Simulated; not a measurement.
Trial structure of Ta₃AlN₄, not yet relaxed:

Space group P-3m1 (No. 164). a = 3.371 Å, b = 3.371 Å, c = 10.878 Å, α = 90.00°, β = 90.00°, γ = 120.00°
```json
{"atom": "Ta", "site": "1b", "symmetry": "-3m.", "x": "0.0000", "y": "0.0000", "z": "0.5000"}
{"atom": "Ta", "site": "2c", "symmetry": "3m.", "x": "0.0000", "y": "0.0000", "z": "0.2500"}
{"atom": "Al", "site": "1a", "symmetry": "-3m.", "x": "0.0000", "y": "0.0000", "z": "0.0000"}
{"atom": "N", "site": "2d", "symmetry": "3m.", "x": "0.3333", "y": "0.6667", "z": "0.1250"}
{"atom": "N", "site": "2d", "symmetry": "3m.", "x": "0.3333", "y": "0.6667", "z": "0.6250"}
```

Level of theory: DFT PBE, scalar-relativistic, plane waves, PAW. Cutoff 420 eV; k points 6×6×2 on the computed 8-atom cell (Γ-centred); Gaussian smearing, width 0.10 eV; no spin polarisation.

The zero of energy is the elements' standard structures at the same level (N₂ as a molecule); no fitted shifts are applied.

Task: What does a single point on this coarse mesh give?

Result: The pressure is -33.7 GPa (the mean over three directions, positive in compression), the largest force is 0.72 eV/Å, and the energy is −0.23 eV/atom against the elements. The shortest distance is 2.37 Å.

Task: How much does it gain on relaxing, and where does it end?

Result: Relaxing gains about 0.69 eV/atom (the start's value is from the coarse mesh, so the gain is rough) in 13 ionic steps and ends at −0.92 eV/atom on the finer mesh. The symmetry stays P-3m1 (No. 164). The volume per atom shrinks by 22.7 %, from 13.4 to 10.3 Å³. The shortest distance goes from 2.37 Å (Al–N and Ta–N) to 2.05 Å (Al–N). The ratio c/a of the conventional cell changes by a factor of 1.20. Conventional cell: a = 2.911 Å, c = 11.282 Å. Ta on a site of symmetry -3m has 6 N at 2.23 Å and 8 Ta at 2.91–2.96 Å; around Al lie 6 N at 2.05 Å and 2 Ta at 2.68 Å; N on its first site has 3 Al at 2.05 Å and 3 Ta at 2.26 Å; 2 more sites not described.

The last run used a 12×12×4 mesh (in the run's order of axes) for its 8-atom cell and Gaussian smearing of 0.10 eV. Spin–orbit coupling, which can matter for Ta, is left out. The relaxation can't lower the symmetry of the start. Symmetry constrained the relaxation, so the result can be a saddle point. Another cell of Ta3AlN4 relaxed alike, in P-6m2, lies 53 meV/atom lower, so this cell isn't the stable form at this level.

Wall time of the runs with 8 atoms in the input, where recorded: PBE single point (3 runs), 3.5 to 14 s each; PBE cell relaxation (3 runs), 34 to 86 s each. They ran on one thread of Arm Neoverse V1. Launch command: `dft run input.yaml --threads 1 --pin off --max-ram 2560MiB --backend cpu --events-out ev --progress --plain --runs-dir out`. Each time covers all that its run computed. The hosts were shared, and the program was a development build.
